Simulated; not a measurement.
input.yaml

```yaml
crystal:
  lattice:
    - [4.665877109, 0.0, 0.0]
    - [-2.3329385545, 4.0407681073, 0.0]
    - [0.0, 0.0, 2.8601826678]
  atoms:
    - { symbol: Nb, position: [0.0, 0.0, 0.0], spin: 1.0 }
    - { symbol: Nb, position: [0.3333333333, 0.6666666667, 0.5], spin: 1.0 }
    - { symbol: Nb, position: [0.6666666667, 0.3333333333, 0.5], spin: 1.0 }
hamiltonian:
  xc: pbe
  pseudopotentials:
    kind: paw
    paw:
      Nb: "pseudopotentials/Nb.paw"
basis:
  ecutwfc: 420
  fft_grid_basis: typed
kpoints:
  mp_grid: { grid: [8, 8, 11], shift: [0, 0, 0] }
magnetization:
  spin_polarized: true
scf:
  occupations: { method: fermi_dirac, width: 0.05 }
relax:
  max_steps: 60
  f_tol: 0.01
  cell: {}
```

and its output:

```
Engine: dft, aarch64-unknown-linux-gnu
Pseudopotentials: kind: paw
Pseudopotential: Nb, paw, valence charge 13, recommended cutoff 420 eV (normal) 
Functional definition: PBE
  parameter kappa = 0.804
  parameter beta = 0.06672455060314922
  exchange = pbe_x(kappa = kappa, mu = beta*pi^2/3)
  correlation = pbe_c(beta = beta)
Crystal: 3 atoms, lattice volume = 53.925 Å³
Basis set: ecut = 420 eV, 1071 PW (Γ), exchange–correlation on 64×64×40 points (8 copies of the dense FFT grid, shifted against one another)
Bands: 26, of which v1, the nominal top of the filled ones, is band 20 counted from 1 (19 counted from 0)
Symmetry: 24 space group operations
Space group: P6/mmm (ITA 191), of the structure as read, at distance tolerance 3.8e-5 Å
Magnetic group: BNS 191.233 (UNI 1463), of the structure as read, at distance tolerance 3.8e-5 Å
k-points: 60 of 704
Non-local potential: Nb, projectors of the file, l = 0: 3, l = 1: 2, l = 2: 2, l = 3: 1
PAW form: soft (Blöchl's): semilocal exchange-correlation on the pseudo side does not see the compensation charge
PAW one-centre angular grid: Nb, 590 points (default); XC on 64 Gauss nodes
Initial density: superposition of atomic densities (chi_scale 0.1, normalization cell)
Starting moments: Σ|m| = 3 μB on 3 of 3 sites
Initial wavefunctions: pseudopotential atomic-orbital guess
Functional: x = pbe(κ = 0.804, μ = 0.2195149727645171), c = pbe(β = 0.06672455060314922)
SCF iter   1: F=—  HF=-13656.711355 eV  |F-HF|=—  |Δ(HF+E_count)|=         —  Δρ=5.04e-2 (↑5.04e-2 ↓3.00e-2)  dr2=3.44e0  dr2_m=1.53e-1  M=1.589 μB ∫|m|=1.589 μB  β_m=0.30  ethr=3.10e-3  ⟨swp⟩=5.5  Hψ=11697  notcnv=0
Mixer restart at iter 1: flushing history
SCF iter   2: F=—  HF=-13656.198356 eV  |F-HF|=—  |Δ(HF+E_count)|=   5.13e-1  Δρ=3.85e-2 (↑3.85e-2 ↓2.32e-2)  dr2=1.90e0  dr2_m=1.00e-1  M=1.387 μB ∫|m|=1.387 μB  β_m=0.65  ethr=3.10e-3  ⟨swp⟩=2.1  Hψ=4825  notcnv=0  defer=41
SCF iter   3: F=—  HF=-13655.834361 eV  |F-HF|=—  |Δ(HF+E_count)|=   3.64e-1  Δρ=6.17e-3 (↑6.07e-3 ↓6.17e-3)  dr2=2.93e-2  dr2_m=1.40e-2  M=0.529 μB ∫|m|=0.530 μB  β_m=0.75  ethr=3.10e-3  ⟨swp⟩=2.2  Hψ=6011  notcnv=0  defer=41
SCF iter   4: F=—  HF=-13655.914735 eV  |F-HF|=—  |Δ(HF+E_count)|=         —  Δρ=6.89e-3 (↑6.80e-3 ↓6.89e-3)  dr2=9.54e-2  dr2_m=1.50e-2  M=0.170 μB ∫|m|=0.172 μB  β_m=0.75  ethr=7.52e-5  ⟨swp⟩=2.6  Hψ=6610  notcnv=0  defer=20
Mixer restart at iter 4: flushing history
SCF iter   5: F=—  HF=-13655.919136 eV  |F-HF|=—  |Δ(HF+E_count)|=   4.40e-3  Δρ=9.37e-3 (↑9.08e-3 ↓9.37e-3)  dr2=4.78e-1  dr2_m=3.46e-3  M=0.065 μB ∫|m|=0.068 μB  β_m=0.41  ethr=7.52e-5  ⟨swp⟩=3.7  Hψ=8412  notcnv=0  defer=7  recentre
...
SCF iter   7: F=-13656.254083 eV  HF=-13656.254083 eV  |F-HF|=2.91e-11  |Δ(HF+E_count)|=  1.82e-11  Δρ=6.56e-8 (↑6.56e-8 ↓5.95e-8)  dr2=2.95e-11  dr2_m=1.89e-14  M=0.000 μB ∫|m|=0.000 μB  ethr=1.00e-12  ⟨swp⟩=3.0  Hψ=9994  notcnv=0
the starting moments were not kept: the SCF closed with an absolute magnetisation of 4.2e-7 μB, where they sum to 3 μB in size (3 sites). That is at most 0.1 of that sum. Measured as dr2_m measures the in/out step, that magnetisation stands 2.1e-14 eV from none, at or under the dr2_threshold of 3.0e-11 eV: it is no larger than a step whose dr2_m would equal this threshold.
SCF 6 converged in 7 iterations: F = -13656.254083 eV  dr2 = 2.95e-11
relax step   6: F+E_penalty+E_count = -13656.25408274 eV  Δ(F+E_penalty+E_count) = -4.169e-4 eV  max|allowed force component| = 2.899e-16 eV/Å  Δτ_max = 0.0000 Å  P = +0.004 GPa  Ω = 55.409 Å³  stress off target by 7.78e-3 GPa  SCF on the basis re-selected at this cell (its energy is not comparable with the rows above)  (7 SCF iters)
basis re-selected at this cell: Δ(F+E_penalty+E_count) = -4.169e-4 eV, ΔP = -0.002 GPa vs the last step (what re-selecting the basis moved, of the pressure what is left beyond the Pulay correction that the steps carried, after the strain that the cell walked since its last selection, with what the two solves' SCF thresholds leave and, on support functions, any second-order correction that the steps lacked; it is no measure of the basis error at this ecutwfc). The dense FFT grid was sized anew with the basis: this SCF ran on 36×36×18 points, the steps before it on 32×32×20, so part of this shift can come from that change (see relax.cell in the input reference). This SCF's stress stands 7.78e-3 GPa from its target on what of the cell is left free (relax.cell.stress_tol is 5.00e-2 GPa) and its largest allowed force component is 2.90e-16 eV/Å (relax.f_tol is 1.00e-2 eV/Å): within both
SCF converged after 7 iterations
Magnetization: 0.0000 μB (19.5000 up, 19.5000 down)
Absolute magnetization: 0.0000 μB (∫|ρ↑−ρ↓|, with the PAW one-centre terms)
Spin contamination: 0.0000 ħ² per cell (⟨S²⟩ above its minimum at these occupations)
Per-site moments (μB) at R_I (Å): [(-2.7468911275968123e-8, 1.1082793431853155), (1.3487320553911863e-7, 1.1082793431853155), (1.3487320547783457e-7, 1.1082793431853155)]
Free energy (F): -13656.254083 eV
Harris-Foulkes:  -13656.254083 eV  (|F-HF|=2.91e-11)
Internal energy: -13656.226392 eV  (E = F + TS)
E sigma→0 (E₀):  -13656.240237 eV
Entropy (-TS):   -0.027691 eV (-9.230 meV/atom)
Fermi energy:    17.495726 eV
--- Per-component energies (eV) ---
  E_band       = -223.400832
  E_kinetic    = 1184.167406
  E_local      = -2145.038729  (includes V_loc(G=0)·N_el)
  E_nonlocal   = 360.279010
  E_hartree    = 669.538228
  E_xc         = -526.492985
  E_vxc        = -638.682014  (∫ρ·V_xc dr)
  E_paw        = -9220.406634  (= ΣΔE_a)
  E_vpaw       = -323.202999  (= ΣTr[D̂ρ^β])
  E_aug_tail   = 0.000019  (compensation charges beyond the density's cutoff)
  E_ewald      = -3978.272707
  E_smearing   = -0.027691  (= −TS)
  E_closure    = -0.000000  (closes the sum)
  Σ components = -13656.254083   (vs F -13656.254083, Δ=0.00e0)
--- Forces (eV/Å), atoms counted from 1 ---
  atom   1  Nb     0.00000000     0.00000000     0.00000000
  atom   2  Nb    -0.00000000     0.00000000     0.00000000
  atom   3  Nb     0.00000000    -0.00000000    -0.00000000
  max |Σ_I F_I| component: 7.40e-17 eV/Å
--- Stress (GPa, compression-positive) ---
        0.007780      -0.000000       0.000000
       -0.000000       0.007780       0.000000
        0.000000       0.000000      -0.004083
  P = ⅓ Tr σ = 0.0038 GPa (0.038 kbar)
--- Relaxed structure (5 steps of the walk, 5 accepted, 1 SCFs on fresh bases) ---
  F+E_penalty+E_count = -13656.25408274 eV   max|allowed force component| = 2.899e-16 eV/Å   (the final SCF, on the basis selected at the relaxed cell)
  cell:  # Å, volume = 55.4087 Å³
    - [4.879901968094384, 1.2666954334230311e-33, -2.4578227285196026e-33]
    - [-2.439950984047192, 4.226119072347414, 1.160248882940551e-33]
    - [-1.992659955991857e-33, -4.860146234126482e-35, 2.686737801661371]
  atoms:
    - { symbol: Nb, position: [-1.1142119050778279e-34, -7.149370713332907e-35, -9.656156123866244e-35] }
    - { symbol: Nb, position: [0.33333333333333337, 0.6666666666666667, 0.5] }
    - { symbol: Nb, position: [0.6666666666666667, 0.33333333333333337, 0.5] }
```

Cost: a run of the PBE relaxation behind this (3 atoms in its input) needed 42 s (wall time) on 2 threads of Arm Neoverse V1, with a peak memory of 0.41 GiB. Command: `dft run input.yaml --threads 2 --pin off --max-ram 6144MiB --backend cpu --events-out ev --progress --plain --runs-dir out`. The host was shared, so the time is rough. The program was a development build.
